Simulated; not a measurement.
**zincblende-structured BiRh**

Computed with an electronic-structure code (plane waves, PAW, 420 eV cutoff): PBE, scalar-relativistic, no spin polarisation, 10×10×10 k-mesh, Gaussian smearing of 0.05 eV. The datasets are the program's generated set soft_2.

```
CELL_PARAMETERS angstrom
0.00000 3.05236 3.05236
3.05236 0.00000 3.05236
3.05236 3.05236 0.00000
ATOMIC_POSITIONS crystal
Rh 0.00000 0.00000 0.00000
Bi 0.25000 0.25000 0.25000
```

This is a trial structure; measured cells of the compound in the Crystallography Open Database are in space group P63/mmc.

The cell has space group F-43m (read at 0.01 Å). In it the stress is 0.07, 0.07, 0.07, 0.00, 0.00, 0.00 GPa and the largest force component 0.000 eV/Å. Each change below starts from this cell, without further relaxation. Stress is in GPa, positive in compression, in the order xx, yy, zz, yz, xz, xy; energies are counted from the cell above and are free energies with the smearing's entropy, which match forces and stress in a metal.

Problem. What happens when atom 1 (Rh) is moved by 0.20 Å along x?

Solution. The energy changes by 165.5 meV per cell, and the force on it along the shift is -1.653 eV/Å (−F/u = 8.27 eV/Å²). Stress: 0.10, 2.10, 2.10, 6.81, 0.00, 0.00.
```
atom  Fx (eV/Å)     Fy     Fz
 Rh1     -1.653  0.000  0.000
 Bi2      1.653  0.000  0.000
```
In a harmonic crystal the energy would rise by −½F·u = ½ × 8.27 × 0.20² eV = 165.3 meV, which matches.

Problem. What happens when atom 1 (Rh) is moved by 0.02 Å along y?

Solution. The energy changes by 1.6 meV per cell, and the force on it along the shift is -0.158 eV/Å (−F/u = 7.92 eV/Å²). Stress: 0.09, 0.07, 0.09, 0.00, 0.66, 0.00.
```
atom  Fx (eV/Å)      Fy     Fz
 Rh1      0.000  -0.158  0.000
 Bi2      0.000   0.159  0.000
```
In a harmonic crystal the energy would rise by −½F·u = ½ × 7.92 × 0.02² eV = 1.6 meV, which matches.

Problem. A single strain component, atoms carried along, gave the stress -0.67, -0.67, -0.57, 0.00, 0.00, 0.00. Which component, and about how large?

Solution. An engineering strain of 1 % in zz; the energy changes by 0.9 meV per cell.

Problem. What stress follows from an engineering strain of -2 % in xx, atoms carried along?

Solution. 1.45, 1.66, 1.66, 0.00, 0.00, 0.00 GPa; the energy changes by 5.2 meV per cell.
The stress across the strain changes more than along it (C12 over C11 with clamped atoms), which a stable cubic crystal can't show: the cell is unstable or the mesh too coarse.
The change of the stress over the strain gives a clamped-atom stiffness of about 69 GPa for this component, a secant value that lies under the elastic constant in tension and over it in compression, by several per cent for each per cent of strain.
In a harmonic crystal the energy would rise by V(½Cε² − σ₀ε), with σ₀ the stress of the unstrained cell, = 5.4 meV, close to the run's value; the rest has the sign of the anharmonic part, which a secant stiffness overstates.

Problem. All atoms and the cell are disturbed at random:
```
CELL_PARAMETERS angstrom
0.00975 3.08554 3.07505
3.02782 0.01906 3.06574
3.06085 3.10925 -0.01397
ATOMIC_POSITIONS crystal
Rh 0.00771 0.99365 0.00676
Bi 0.24229 0.25635 0.24324
```
Give the energy change, the stress and the forces.

Solution. 41.5 meV per cell; stress -0.54, -0.93, -0.53, 0.04, 2.92, -0.13 GPa.
```tsv
atom	Fx (eV/Å)	Fy	Fz
Rh1	-0.023	-0.798	0.077
Bi2	0.023	0.798	-0.077
```

Problem. All atoms and the cell are disturbed at random:
```
CELL_PARAMETERS angstrom
-0.00074 3.11523 3.11254
3.07453 0.02169 3.09010
3.03490 3.05316 0.06133
ATOMIC_POSITIONS crystal
Rh 0.00819 0.01258 0.99817
Bi 0.24181 0.23742 0.25183
```
Give the energy change, the stress and the forces.

Solution. 94.7 meV per cell; stress 0.01, 0.13, -0.54, 1.35, 1.02, 4.46 GPa.
```
atom  Fx (eV/Å)      Fy      Fz
 Rh1     -0.336  -0.336  -1.207
 Bi2      0.336   0.336   1.207
```

Spin–orbit coupling, which matters for such heavy elements, is left out.

Run times: 7 timed runs behind this (PBE single point; inputs of 2 atoms) needed 4 to 20 s of wall time each (median 9.8 s), on 2 threads of Arm Neoverse V2. Launch command: `dft run input.yaml --threads 2 --pin off --max-ram 2662MiB --backend cpu --events-out ev --progress --plain --runs-dir out`. The hosts were shared, and the program was a development build.
